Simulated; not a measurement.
All numbers below come from DFT PBE, scalar-relativistic, plane waves, PAW. Settings: cutoff 420 eV, Γ-centred meshes spaced at most about 0.3 Å⁻¹, and about 0.25 Å⁻¹ or finer for metals (2π included), Gaussian smearing. No spin polarisation.

Each guess is relaxed in cell and atoms at zero pressure, on a coarse mesh first where it starts far from rest and then on a converged one. The steps can't lower the symmetry of the start, but it can rise. Energies are static (0 K, no zero-point motion).

Two unrelaxed guesses for MgZn2TeS2:

A.

```
CELL_PARAMETERS angstrom
4.29463 0.00000 0.00000
-2.14731 3.71926 0.00000
0.00000 0.00000 7.13497
ATOMIC_POSITIONS crystal
Mg 0.00000 0.00000 0.00000
Zn 0.66667 0.33333 0.65929
Zn 0.33333 0.66667 0.34071
Te 0.00000 0.00000 0.50000
S 0.66667 0.33333 0.26735
S 0.33333 0.66667 0.73265
```

B.

```
CELL_PARAMETERS angstrom
4.02542 0.00000 0.00000
0.00000 4.02542 0.00000
0.00000 0.00000 7.87737
ATOMIC_POSITIONS crystal
Mg 0.00000 0.00000 0.50000
Zn 0.00000 0.50000 0.50000
Zn 0.50000 0.00000 0.50000
Te 0.00000 0.00000 0.00000
S 0.50000 0.50000 0.72128
S 0.50000 0.50000 0.27872
```

Question: Do they relax into the same structure? If not, which is lower?

Answer: No. A ends lower, by 0.89 eV/atom. A: P-3m1 at 19.0 Å³/atom → P-3m1 at 19.5 Å³/atom; B: P4/mmm at 21.3 Å³/atom → P4/mmm at 25.7 Å³/atom. Counting S or Te atoms around Mg and Zn (for each partner element, those within 1.25 times its shortest distance or 1.15 times the sum of covalent radii, where it is the nearest in units of that sum or under 1.3; the shortest distance is added where it exceeds 1.18 times the sum of covalent radii), the end of A has Mg 6, Zn 6 and the end of B has Mg 2, Zn 4 from 3.2 Å. The end of B holds S–S pairs (shortest 1.98 Å); in the end of A the shortest S–S distance is 3.72 Å. End of A. Conventional cell: a = 3.781 Å, c = 9.448 Å. Around Mg lie 6 S at 2.65 Å; Zn is surrounded by 3 S at 2.59 Å and 3 Te at 2.84 Å; around Te lie 6 Zn at 2.84 Å; S has 3 Zn at 2.59 Å and 3 Mg at 2.65 Å. End of B. Conventional cell: a = 5.469 Å, c = 5.164 Å. Mg has 2 Te at 2.58 Å and 4 Zn at 2.73 Å; Zn is surrounded by 2 Mg at 2.73 Å and 4 S at 3.16 Å; Te is surrounded by 2 Mg at 2.58 Å; S is surrounded by 1 S at 1.98 Å and 4 Zn at 3.16 Å.

Ends held by symmetry can be saddle points. These runs have no spin–orbit coupling, which can matter for Te.
